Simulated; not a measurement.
## What a change of settings does to a run on TiTe

The structure comes from a relaxation in the same program, started in the wurtzite type, and has space group P6_3mc. Whether it is a known phase or the ground state wasn't checked.

First run: DFT, PBE, PAW with the program's default frozen-core files, scalar-relativistic.

Command: `dft run input.yaml --threads 1 --pin off --max-ram 3072MiB --backend cpu --events-out ev --progress --plain --runs-dir out` The run took about 62 s on 1 thread of a shared machine.

```yaml
crystal:
  lattice:
    - [3.6325874673, 0.0, 0.0]
    - [-1.8162937337, 3.1459130281, 0.0]
    - [0.0, 0.0, 8.9363713932]
  atoms:
    - { symbol: Ti, position: [0.3333333333, 0.6666666667, 0.0353464749] }
    - { symbol: Ti, position: [0.6666666667, 0.3333333333, 0.5353464749] }
    - { symbol: Te, position: [0.3333333333, 0.6666666667, 0.3406535251] }
    - { symbol: Te, position: [0.6666666667, 0.3333333333, 0.8406535251] }
kpoints:
  mp_grid: { grid: [8, 8, 5] }
  band_path:
    path:
      - [0.0, 0.0, 0.0]
      - [0.5, 0.0, 0.0]
      - [0.3333333333, 0.3333333333, 0.0]
      - [0.0, 0.0, 0.0]
      - [0.0, 0.0, 0.5]
      - [0.5, 0.0, 0.5]
      - [0.3333333333, 0.3333333333, 0.5]
      - [0.0, 0.0, 0.5]
      - [0.5, 0.0, 0.5]
    npoints: 14
scf:
  occupations: { method: fermi_dirac, width: 0.05 }
hamiltonian:
  xc: pbe
  pseudopotentials: { kind: paw }
output:
  forces: true
  stress: true
  eigenvalues: true
  efg: { contact_densities: true }
  populations: true
  bader: true
  dos: { projected: true, de: 0.2, e_range: [-14, 8] }
  write_density: true
  write_potential: true
  elf: true
  volumetric_format: npy
```

Result: converged; pressure 0.00 GPa; no gap on the k mesh; 8 SCF iterations.

No spin–orbit coupling, which matters for the heavy atoms here.

A second input differs as follows:

```diff
@@ -25,4 +25,5 @@
 scf:
   occupations: { method: fermi_dirac, width: 0.05 }
+  max_iter: 75
 hamiltonian:
   xc: pbe
@@ -34,9 +35,5 @@
   efg: { contact_densities: true }
   populations: true
-  bader: true
-  dos: { projected: true, de: 0.2, e_range: [-14, 8] }
-  write_density: true
-  write_potential: true
-  elf: true
-  volumetric_format: npy
+basis:
+  ecutrho_ratio: 2
```

Does the change harm the result?

Not here: the run converged; energy at zero smearing +0.2 meV/atom from the first run; pressure -0.02 GPa; no gap on the k mesh; 8 SCF iterations, so the odd setting did no harm in this case.
